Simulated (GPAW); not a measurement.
# TaO2: single point with PBE

The system is TaO2.

```xyz
3
Lattice="1.5484 0.8940 4.6785 -1.5484 0.8940 4.6785 0.0000 -1.7879 4.6785" Properties=species:S:1:pos:R:3 pbc="T T T"
Ta    0.0000    0.0000    7.0177
O     0.0000    0.0000   10.5812
O     0.0000    0.0000    3.4543
```

The cell was built by a generator and needn't be a form met in nature.

The cell isn't the ideal one: strain = 0.02.

```
Program             : GPAW 26.7.0
Task                : single point
Functional          : PBE
Potentials or basis : GPAW PAW data sets (gpaw-data 1.2.1)
Cutoff              : 800 eV
Basis               : pw
k mesh              : 10 × 10 × 10
Occupations         : fermi-dirac, width 0.05 eV
Spin                : no spin polarisation
Maxiter             : 150
```

| Property | Result |
| --- | --- |
| Pressure | -5.9 GPa |
| Largest force | 0.586 eV/Å |
| Band gap on the k mesh | none (metal or under the smearing width) |

Forces in eV/Å, atoms in the order of the input:
```
Ta   0.000  0.000  0.000
O    0.000  0.000  0.586
O    0.000  0.000 -0.586
```

Stress tensor (GPa, compression positive):
```
-7.55  0.00  0.00
 0.00 -7.55  0.00
 0.00  0.00 -2.64
```

Levels at points of the mesh, in eV from the Fermi level:
```
           k point  band 9  band 10  band 11  band 12  band 13  band 14  band 15  band 16  band 17  band 18
(0.00, 0.00, 0.00)   -7.17    -4.01    -4.01    -3.63     0.04     0.04     1.74     2.31     4.97     4.97
(0.50, 0.00, 0.00)   -6.21    -5.79    -4.54    -4.54    -0.32     2.10     2.39     4.95     5.60     7.32
(0.50, 0.50, 0.00)   -6.06    -5.28    -4.76    -4.26    -0.91     2.14     2.39     5.16     5.69     6.84
(0.50, 0.50, 0.50)   -7.11    -5.20    -4.12    -4.12     0.09     0.09     1.26     4.11     4.94     4.94
```

Run time: 5 min on 1 thread of Arm Neoverse V1, with other jobs on the host, peak memory 0.33 GiB.

Caveat: the density grid can change from cell to cell, which puts small steps into energies and stress; an odd number of electrons without spin polarisation forces a metal; a magnetic or distorted state may lie lower; the program warned that so skewed a cell can give wrong results. The run has no spin-orbit coupling, so splittings on Ta are missing.
